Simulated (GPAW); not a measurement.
# RuN (F-43m) in GPAW: further runs

One crystal, RuN, is run at these levels: PBE+U; tasks: single point from a typed occupation.

Everything below comes from runs of GPAW 26.7.0. Logs are shortened: lines on timing, memory, paths and dates and some standing lists are left out, and cuts for length are marked. The log counts tension as positive stress, the text compression.

## Step 1: Starting point

The structure is cubic, space group F-43m (No. 216). Conventional cell: a = 4.895 Å, b = 4.895 Å, c = 4.895 Å, α = 90.00°, β = 90.00°, γ = 90.00°. Around Ru (site symmetry -43m) lie 4 N at 2.12 Å. Around N (site symmetry -43m) lie 4 Ru at 2.12 Å.

The cell comes from a database or a generator and needn't be the stable form of this composition.

## Step 2: Single point from a typed occupation, PBE+U, collinear spin, ferromagnetic start

run.py

```python
import numpy as np
from ase.io import read
from ase.units import Ha
from gpaw import PW
from gpaw.dft import DFT
from gpaw.hubbard import aoom

atoms = read('POSCAR')
atoms.set_initial_magnetic_moments([5.0, 0.0])

def hold(setup, l, U, n_smm):
    """Build the Hubbard potential of this atom from a typed occupation matrix."""
    free = setup.hubbard_u.calculate

    def calculate(setup, D_sii):
        energy, dH_sii = free(setup, D_sii)
        m = 2 * l + 1
        first = np.cumsum([0] + [2 * x + 1 for x in setup.l_j])
        blocks = [slice(first[j], first[j] + m) for j, x in enumerate(setup.l_j) if x == l]
        for s, n_mm in enumerate(n_smm):
            _, V_ii = aoom(D_sii[s], l, setup.l_j, setup.n_j, setup.N0_q)
            for i1 in blocks:
                for i2 in blocks:
                    V_ii[i1, i2] *= U / Ha / 2 * (np.eye(m) - 2 * np.array(n_mm))
            dH_sii[s] = V_ii
        return energy, dH_sii

    setup.hubbard_u.calculate = calculate
    return free

# occupation matrices [spin][m][m'] in real spherical harmonics, m = -l ... l
start = {
    0: [[[1.0, 0.0, 0.0, 0.0, 0.0],
         [0.0, 1.0, 0.0, 0.0, 0.0],
         [0.0, 0.0, 1.0, 0.0, 0.0],
         [0.0, 0.0, 0.0, 1.0, 0.0],
         [0.0, 0.0, 0.0, 0.0, 1.0]],
        [[0.0, 0.0, 0.0, 0.0, 0.0],
         [0.0, 0.0, 0.0, 0.0, 0.0],
         [0.0, 0.0, 0.0, 0.0, 0.0],
         [0.0, 0.0, 0.0, 0.0, 0.0],
         [0.0, 0.0, 0.0, 0.0, 0.0]]],
}

dft = DFT(atoms,
          mode=PW(600),
          xc='PBE',
          kpts={'size': (7, 7, 7), 'gamma': True},
          occupations={'name': 'methfessel-paxton', 'order': 0, 'width': 0.05},
          setups={0: ':d,8.0'},
          nbands=23,
          convergence={'density': 0.0001, 'energy': 1e-05},
          maxiter=120,
          symmetry={'point_group': False},
          converge=False,
          txt='gpaw.txt')
free = {a: hold(dft.setups[a], l, 8, start[a]) for a, l in {0: 2}.items()}
dft.converge(steps=8)
for a, calculate in free.items():
    dft.setups[a].hubbard_u.calculate = calculate
dft.converge()
print(f'Energy: {dft.calculate_energy():.6f} eV')
print('Forces (eV/A):')
print(dft.calculate_forces().round(4))
print('Stress (eV/A^3):', dft.calculate_stress().round(6))
print('Moments:', dft.magmoms()[1][:, 2].round(3))
dft.write_converged()
dft.write_gpw_file('gs.gpw')
for a, l in {0: 2}.items():
    setup = dft.setups[a]
    for s, D_ii in enumerate(dft.density.D_asii[a]):
        n_mm = aoom(D_ii, l, setup.l_j, setup.n_j, setup.N0_q)[0]
        print(f'atom {a} spin {s} trace {n_mm.trace():.4f} eigenvalues', *np.linalg.eigvalsh(n_mm).round(3))
        np.savetxt(f'occupation-{a}-{s}.dat', n_mm, fmt='%8.4f')
```

POSCAR

```
RuN
1.0
    0.0000000000      2.4474395000      2.4474395000
    2.4474395000      0.0000000000      2.4474395000
    2.4474395000      2.4474395000      0.0000000000
Ru N
1 1
Direct
    0.0000000000      0.0000000000      0.0000000000
    0.2500000000      0.2500000000      0.2500000000
```

Potentials or basis: GPAW PAW data sets (gpaw-data 1.2.1), pw.

Command:

```bash
$ OMP_NUM_THREADS=1 python run.py
```

gpaw.txt:

```text
Diagonalizing LCAO Hamiltonian
Converting LCAO to pw mode

           N

       Ru

Atoms  # Å, Bohr magnetons
|   | symbol |        x |        y |        z |    initial magnetic moments |
|---|--------|----------|----------|----------|-----------------------------|
| 0 |     Ru | 0.000000 | 0.000000 | 0.000000 | ( 0.0000,  0.0000,  5.0000) |
| 1 |      N | 1.223720 | 1.223720 | 1.223720 | ( 0.0000,  0.0000,  0.0000) |

Unit cell  # Å
| periodic |        x |        y |        z |  lengths |    angles |
|----------|----------|----------|----------|----------|-----------|
|      yes | 0.000000 | 2.447440 | 2.447440 | 3.461202 | 60.000000 |
|      yes | 2.447440 | 0.000000 | 2.447440 | 3.461202 | 60.000000 |
|      yes | 2.447440 | 2.447440 | 0.000000 | 3.461202 | 60.000000 |

Number of symmetries: 1
Symmetry operations  # r_c * U_cc + t_c -> r_c
|   | kind |            matrix            |
|---|------|------------------------------|
| 0 |  E   |  1, 0, 0,  0, 1, 0,  0, 0, 1 |

BZ-sampling:
  Number of BZ points: 343
  Number of IBZ points: 172

  Monkhorst-Pack size: [7, 7, 7]
  Monkhorst-Pack shift: [0, 0, 0]

K-points  # in reciprocal-cell coordinates
|     |                                coordinates |     weight |
|-----|--------------------------------------------|------------|
|   0 | (  0.00000000,   0.00000000,   0.00000000) | 0.00291545 |
|   1 | (  0.00000000,   0.00000000,   0.14285714) | 0.00583090 |
|   2 | (  0.00000000,   0.00000000,   0.28571429) | 0.00583090 |
|   3 | (  0.00000000,   0.00000000,   0.42857143) | 0.00583090 |
|   4 | (  0.00000000,   0.14285714,  -0.42857143) | 0.00583090 |
|   5 | (  0.00000000,   0.14285714,  -0.28571429) | 0.00583090 |
|   6 | (  0.00000000,   0.14285714,  -0.14285714) | 0.00583090 |
|   7 | (  0.00000000,   0.14285714,   0.00000000) | 0.00583090 |
|   8 | (  0.00000000,   0.14285714,   0.14285714) | 0.00583090 |
|   9 | (  0.00000000,   0.14285714,   0.28571429) | 0.00583090 |
| ... |                                            |            |
| 171 | (  0.42857143,   0.42857143,   0.42857143) | 0.00583090 |

Plane wave coefficients: 990
Cutoff: 600.0 eV

Spin-components: 2 (collinear spins)
Bands:           23
Projectors:      11
Spin-degeneracy: 1
Datatype:        complex128

Parallelization:
  kpt:    1
  domain: 1
  band:   1

Density:
  Valence electrons: 21.0
  Components: 2
  Grid points: [20 20 20]
  Charge: 0.0  # |e|

Potential:
  Grid points: [20 20 20]

species:
  Ru:
    name:    Ruthenium
    Z:       44.0
    valence: 16
    core:    28
    charge:  0.0  # [|e|]
    Hubbard: {U: 8.0,  # eV
              l: 2,
              scale: True}
    compensation charges:
      type: gauss
      rc: 0.39  # [Å]
      lmax: 2
    cutoffs:
      filter: 2.16  # [Å]
      core: 1.30  # [Å]
    projectors
    | kind |    occ | energy [eV] | rcut [Å] |
    |------|--------|-------------|----------|
    |   4s |  2.000 |     -76.316 |    1.281 |
    |   5s |  1.000 |      -4.236 |    1.281 |
    |   4p |  6.000 |     -46.423 |    1.286 |
    |   5p |  0.000 |      -0.913 |    1.286 |
    |   4d |  7.000 |      -5.203 |    1.254 |
    |    d |        |      22.008 |    1.254 |

    Using partial waves for Ru as LCAO basis

  N:
    name:    Nitrogen
    Z:       7.0
    valence: 5
    core:    2
    charge:  0.0  # [|e|]
    compensation charges:
      type: gauss
      rc: 0.18  # [Å]
      lmax: 2
    cutoffs:
      filter: 1.11  # [Å]
      core: 0.96  # [Å]
    projectors
    | kind |    occ | energy [eV] | rcut [Å] |
    |------|--------|-------------|----------|
    |   2s |  2.000 |     -18.583 |    0.603 |
    |   2p |  3.000 |      -7.089 |    0.529 |
    |    s |        |       8.629 |    0.603 |
    |    p |        |      20.123 |    0.529 |
    |    d |        |       0.000 |    0.577 |

    Using partial waves for N as LCAO basis

Reference energy: -124726.846487  # eV

eigensolver:
  PPCG
  Converge bands: occupied
  niter=2

density mixing:
  MSR1-Mixer
  Pratt-step length: 0.05
  Maximum mixing coefficient: 0.75
  Old densities: 10
  SVD Regularization: 0.005
  Good broyden scale: 1.0
  Trust region scale: 1.0
  Backstep threshold: 4.0
  History deletion threshold: 6.0
  Fourier metric: weight=20.0, sigma=0.015

occupation numbers:
  Methfessel-Paxton:
    width: 0.0500  # eV
    order: 0

poisson solver:
  ecut: 4800.0  # eV

xc functional:
  name: PBE with 2 nearest neighbor stencil

convergence criteria:
- Maximum integral of absolute [dens]ity change: 0.0001 electrons / valence electron
- Maximum [total energy] change in last 3 cyles: 1e-05 eV / valence electron
- Maximum integral of absolute [eigenst]ate change: 4e-08 eV^2 / valence electron
maximum number of iterations: 120

SCF iterations
|iter     | |      energy | eigst |  dens |  magmom |
|---------|-|-------------|-------|-------|---------|
|iter:   1| |  -12.836399 | +0.45 |       |  +4.9020|
|iter:   2| |  -13.077012 | -2.11 | -0.67 |  +4.9060|
|iter:   3| |  -27.151122 | -0.69 | -0.69 |  +5.0690|
|iter:   4| |  -12.349025 | -0.51 | -0.30 |  +4.5487|
|iter:   5| |  -11.872830 | -1.60 | -0.96 |  +4.5019|
|iter:   6| |  -11.817456 | -2.91 | -1.41 |  +4.5804|
|iter:   7| |  -11.903727 | -2.86 | -1.58 |  +4.6539|
convergence criteria:
- Maximum integral of absolute [dens]ity change: 0.0001 electrons / valence electron
- Maximum [total energy] change in last 3 cyles: 1e-05 eV / valence electron
- Maximum integral of absolute [eigenst]ate change: 4e-08 eV^2 / valence electron
maximum number of iterations: 120

SCF iterations
|iter     | |      energy | eigst |  dens |  magmom |
|---------|-|-------------|-------|-------|---------|
|iter:   1| |  -11.903278 | -7.12 |       |  +4.6436|
|iter:   2| |  -12.062961 | -2.93 | -2.47 |  +4.6429|
|iter:   3| |  -12.033672 | -3.53 | -1.52 |  +4.6148|
|iter:   4| |  -12.271341 | -2.18 | -1.69 |  +4.4823|
|iter:   5| |  -12.062189 | -2.08 | -1.37 |  +4.6425|
|iter:   6| |  -12.061804 | -4.78 | -1.53 |  +4.6422|
|iter:   7| |  -12.061799 | -7.09 | -1.53 |  +4.6422|
|iter:   8| |  -12.061801c| -8.30c| -1.53 |  +4.6422|
|iter:   9| |  -12.061849c| -7.79c| -1.53 |  +4.6423|
|iter:  10| |  -12.061832c| -8.59c| -1.53 |  +4.6423|
|iter:  11| |  -12.061819c| -8.90c| -1.53 |  +4.6423|
|iter:  12| |  -12.052087 | -4.73 | -1.53 |  +4.6348|
|iter:  13| |  -12.058413 | -5.15 | -1.57 |  +4.6392|
|iter:  14| |  -12.064730 | -5.23 | -1.54 |  +4.6423|
|iter:  15| |  -12.041119 | -4.02 | -1.52 |  +4.6309|
|iter:  16| |  -12.030824 | -3.67 | -1.60 |  +4.6012|
|iter:  17| |  -12.043848 | -3.80 | -1.78 |  +4.6223|
|iter:  18| |  -12.056239 | -4.40 | -1.62 |  +4.6071|
|iter:  19| |  -12.055779 | -4.68 | -1.64 |  +4.5931|
|iter:  20| |  -12.060726 | -5.72 | -1.69 |  +4.5950|
|iter:  21| |  -12.051514 | -3.12 | -1.68 |  +4.5258|
|iter:  22| |  -12.056039 | -3.65 | -2.17 |  +4.4721|
|iter:  23| |  -12.057549 | -4.94 | -2.45 |  +4.4769|
|iter:  24| |  -12.057886 | -5.29 | -2.77 |  +4.4782|
|iter:  25| |  -12.057936 | -5.87 | -3.26 |  +4.4745|
|iter:  26| |  -12.057937c| -8.00c| -3.99 |  +4.4749|
|iter:  27| |  -12.057938c| -8.48c| -4.36c|  +4.4752|
SCF steps: 27
Energy contributions relative to reference atoms: (reference = -124726.846487)

Energy contributions:
  Kinetic:          34.905305
  Coulomb:         -31.293338
  Zero:             -0.799987
  External:          0.000000
  Xc:              -14.869479
  Entropy:          -0.000878
  Spinorbit:         0.000000
  ----------------------------
  Free energy:     -12.058376
  Extrapolated:    -12.057938

Forces  # eV/Ang
|        x |        y |        z |
|----------|----------|----------|
| -0.00006 | -0.00006 | -0.00006 |  # Ru   0
|  0.00001 |  0.00001 |  0.00001 |  # N    1

Stress tensor  # eV/Ang^3
|         x |         y |         z |
|-----------|-----------|-----------|
| -0.071067 | -0.000007 | -0.000007 |
| -0.000007 | -0.071067 | -0.000007 |
| -0.000007 | -0.000007 | -0.071066 |

Total magnetic moment: (0.000000, 0.000000, 4.475175)

Local magnetic moments
|        x |        y |        z |
|----------|----------|----------|
| 0.000000 | 0.000000 | 4.068729 |  # Ru   0
| 0.000000 | 0.000000 | 0.139974 |  # N    1

Fermi level: 7.946
Eigenvalues  # (at kpt = [0.000, 0.000, 0.000])
| band index |      eig [eV] | occ [0-1] |      eig [eV] | occ [0-1] |
|------------|---------------|-----------|---------------|-----------|
|          0 |       -67.655 |     1.000 |       -64.531 |     1.000 |
|          1 |       -37.741 |     1.000 |       -34.418 |     1.000 |
|          2 |       -37.741 |     1.000 |       -34.418 |     1.000 |
|          3 |       -37.741 |     1.000 |       -34.418 |     1.000 |
|          4 |        -7.174 |     1.000 |        -6.691 |     1.000 |
|          5 |        -2.844 |     1.000 |         4.027 |     1.000 |
|          6 |        -2.844 |     1.000 |         4.027 |     1.000 |
|          7 |        -2.844 |     1.000 |         4.027 |     1.000 |
|          8 |        -1.643 |     1.000 |         8.894 |     0.000 |
|          9 |        -1.643 |     1.000 |        11.015 |     0.000 |
|         10 |         8.221 |     0.000 |        11.015 |     0.000 |
|         11 |         8.840 |     0.000 |        13.393 |     0.000 |
|         12 |         8.840 |     0.000 |        13.393 |     0.000 |
|         13 |         8.840 |     0.000 |        13.393 |     0.000 |
|         14 |        20.124 |     0.000 |        21.245 |     0.000 |
|         15 |        20.124 |     0.000 |        21.245 |     0.000 |
|         16 |        20.124 |     0.000 |        21.245 |     0.000 |
|        ... |               |           |               |           |
|         22 |        27.730 |     0.000 |        31.107 |     0.000 |

No gap
No difference between direct/indirect transitions
Writing to gs.gpw (mode='')

  __  _  _
 | _ |_)|_||  |
 |__||  | ||/\| - 26.7.0

Input parameters:
  mode=PW(ecut=600.0),
  convergence={'density': 0.0001, 'energy': 1e-05},
  kpts=MonkhorstPack(size=(7, 7, 7), gamma=True),
  maxiter=120,
  nbands=23,
  occupations=Occupations(name='methfessel-paxton', order=0, width=0.05),
  setups={0: ':d,8.0'},
  symmetry=Symmetry(point_group=False),
  xc=XC(name='PBE')
# Writing to gs.gpw (mode='')
```

Wall time 7 min (1 thread of Intel Xeon at 2.70GHz, shared host); peak memory 0.31 GiB.

What came out:

```yaml
Free_energy: -12.0584 eV
Pressure: 11.4 GPa
Band_gap_on_the_k_mesh: none (metal or under the smearing width)
Net_moment: 4.48 μB per cell
Site_moments: Ru +4.07; N +0.14 μB
```

Levels at points of the mesh, in eV from the Fermi level:
Spin up:
```tsv
k point	band 10	band 11	band 12	band 13	band 14	band 15	band 16	band 17
(0.00, 0.00, 0.00)	-9.59	0.27	0.89	0.89	0.89	12.18	12.18	12.18
```
Spin down:
| k point | band 4 | band 5 | band 6 | band 7 | band 8 | band 9 | band 10 | band 11 | band 12 | band 13 |
| --- | --- | --- | --- | --- | --- | --- | --- | --- | --- | --- |
| (0.00, 0.00, 0.00) | -42.36 | -14.64 | -3.92 | -3.92 | -3.92 | 0.95 | 3.07 | 3.07 | 5.45 | 5.45 |

Eigenvalues of the final occupation matrices:
| site | spin | trace | eigenvalues |
| --- | --- | --- | --- |
| atom 1  | 1 | 5.64 | 1.13 1.13 1.13 1.13 1.13 |
| atom 1  | 2 | 0.85 | 0.05 0.05 0.25 0.25 0.25 |

Caveat: the cutoff is short for stress and forces, so pressures can be off by a GPa or more; the occupation matrix was held by a function in the script for the first cycles and then freed; the end state hangs on it. The state reached can hang on the start; a lower one may exist.

(Continued in part 2 of 2.)
